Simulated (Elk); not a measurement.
# Turning relativity up and down in Ag (fcc type)

```
CELL_PARAMETERS angstrom
0.00000 2.07351 2.07351
2.07351 0.00000 2.07351
2.07351 2.07351 0.00000
ATOMIC_POSITIONS crystal
Ag 0.00000 0.00000 0.00000
```

The cell is held at a set volume and isn't relaxed, so it needn't be at zero pressure.

All numbers are PBE results (scalar-relativistic) from Elk 11.2.3 (with local patches), with a Γ-centred 18×18×18 k mesh, Fermi–Dirac smearing of 0.082 eV, R·Kmax = 7.5, lmax = 8, sphere radii Ag 2.56 bohr, no spin polarisation. Methods: all-electron APW+lo with Dirac cores.

Elk's basis wasn't converged run by run.

The speed of light is multiplied by the factor in the first column at a fixed cell: 100 is the non-relativistic limit, and factors under 1 make relativity stronger than in nature. Core levels are depths below the Fermi level (valence top where gapped). The bcc partner has the same volume and radius and a 16×16×16 mesh; energies are extrapolated to zero smearing.

| c/c0 | Ag 3s (eV) | Ag 3p splitting (eV) | E(fcc) − E(bcc) (meV/atom) | sphere electrons − Z, Ag |
| --- | --- | --- | --- | --- |
| 0.75 | 714.0 | 58.81 | -39.5 | -1.164 |
| 0.8 | 704.2 | 50.72 | -40.4 | -1.160 |
| 0.85 | 696.4 | 44.24 | -40.9 | -1.157 |
| 1 | 680.2 | 30.95 | ? | ? |
| 100 | 642.2 | 0.00 | -41.1 | ? |

Q: Fill in "E(fcc) − E(bcc) (meV/atom)" for the row "1".

A: -41.5.

Q: Give the missing entry: row "1", column "sphere electrons − Z, Ag".

A: -1.150.

Q: Fill in "sphere electrons − Z, Ag" for the row "100".

A: -1.130.

Q: How does the Ag 3p splitting scale with c?

A: From c/c0 = 0.75 to 1 it falls from 58.81 to 30.95 eV, a power of c^-2.23. First-order theory gives c^−2; the excess comes from higher orders in (Z/c)², which pull the p1/2 state in.

Run times: 10 timed runs behind this took 15 to 26 s of wall time each (median 21 s), on one thread of Arm Neoverse V2. Launch command: `OMP_NUM_THREADS=1 elk`. The hosts were shared with other jobs.
